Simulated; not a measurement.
Level of theory: DFT PBE, scalar-relativistic, plane waves, PAW. All cells share a 420 eV cutoff and Γ-centred k meshes spaced about 0.3 Å⁻¹ or finer (0.25 for metals, 2π included). No spin polarisation in the final relaxations.

These are static total energies at zero pressure. All come from trial cells, and lower structures may exist.

Task: Which of these relaxed structures of Ta4Al is the lowest in energy?
A.

```cif
data_structure
_symmetry_space_group_name_H-M 'Fmmm'
_symmetry_Int_Tables_number 69
_cell_length_a 3.4092
_cell_length_b 4.5843
_cell_length_c 22.7795
_cell_angle_alpha 90.000
_cell_angle_beta 90.000
_cell_angle_gamma 90.000
_cell_volume 356.01
loop_
_atom_site_label
_atom_site_type_symbol
_atom_site_symmetry_multiplicity
_atom_site_Wyckoff_symbol
_atom_site_fract_x
_atom_site_fract_y
_atom_site_fract_z
_atom_site_occupancy
Ta1 Ta 8 i 0.00000 0.00000 0.19873 1
Ta2 Ta 8 i 0.50000 0.00000 0.09733 1
Al1 Al 4 a 0.00000 0.00000 0.00000 1
```

B.

```cif
data_structure
_symmetry_space_group_name_H-M 'I4/m'
_symmetry_Int_Tables_number 87
_cell_length_a 7.1958
_cell_length_b 7.1958
_cell_length_c 3.4825
_cell_angle_alpha 90.000
_cell_angle_beta 90.000
_cell_angle_gamma 90.000
_cell_volume 180.32
loop_
_atom_site_label
_atom_site_type_symbol
_atom_site_symmetry_multiplicity
_atom_site_Wyckoff_symbol
_atom_site_fract_x
_atom_site_fract_y
_atom_site_fract_z
_atom_site_occupancy
Ta1 Ta 8 h 0.80175 0.59606 0.00000 1
Al1 Al 2 a 0.00000 0.00000 0.00000 1
```

C.

```cif
data_structure
_symmetry_space_group_name_H-M 'I4/mmm'
_symmetry_Int_Tables_number 139
_cell_length_a 3.4029
_cell_length_b 3.4029
_cell_length_c 15.2909
_cell_angle_alpha 90.000
_cell_angle_beta 90.000
_cell_angle_gamma 90.000
_cell_volume 177.07
loop_
_atom_site_label
_atom_site_type_symbol
_atom_site_symmetry_multiplicity
_atom_site_Wyckoff_symbol
_atom_site_fract_x
_atom_site_fract_y
_atom_site_fract_z
_atom_site_occupancy
Ta1 Ta 4 e 0.00000 0.00000 0.19676 1
Ta2 Ta 4 e 0.50000 0.50000 0.09561 1
Al1 Al 2 a 0.00000 0.00000 0.00000 1
```

D.

```cif
data_structure
_symmetry_space_group_name_H-M 'R-3m:H'
_symmetry_Int_Tables_number 166
_cell_length_a 4.6711
_cell_length_b 4.6711
_cell_length_c 14.2001
_cell_angle_alpha 90.000
_cell_angle_beta 90.000
_cell_angle_gamma 120.000
_cell_volume 268.32
loop_
_atom_site_label
_atom_site_type_symbol
_atom_site_symmetry_multiplicity
_atom_site_Wyckoff_symbol
_atom_site_fract_x
_atom_site_fract_y
_atom_site_fract_z
_atom_site_occupancy
Ta1 Ta 6 c 0.66667 0.33333 0.73443 1
Ta2 Ta 6 c 0.00000 0.00000 0.79757 1
Al1 Al 3 a 0.00000 0.00000 0.00000 1
```

Result: C. It has Ta and Al ordered on bcc sites, space group I4/mmm (No. 139); the next, A, with Ta and Al ordered on bcc sites, space group Fmmm (No. 69), lies 35 meV/atom higher. Counting all near atoms (those within 1.25 times the shortest distance at each site; a plus sign parts nearer from farther groups), the lowest has Ta 14, Al 10+4 and the next has Ta 8+6, Al 8+6.

Spin–orbit coupling, which can matter for Ta, is left out. With atoms moved at random, I4/mmm, Fmmm and I4/m came back. Without a clear test, and held by symmetry: R-3m. Some types were kept out of the candidates beforehand, so the set may lack a known form.

Cost: 8 of the runs behind this (PBE cell relaxation; inputs of 5 atoms) took 10 s to 4.3 min of wall time each (median 55 s), on one thread of Intel Xeon at 2.7 GHz. Launch command: `dft run input.yaml --threads 1 --pin off --max-ram 2560MiB --backend cpu --events-out ev --progress --plain --runs-dir out`. The hosts were shared with other jobs. The program was a development build.
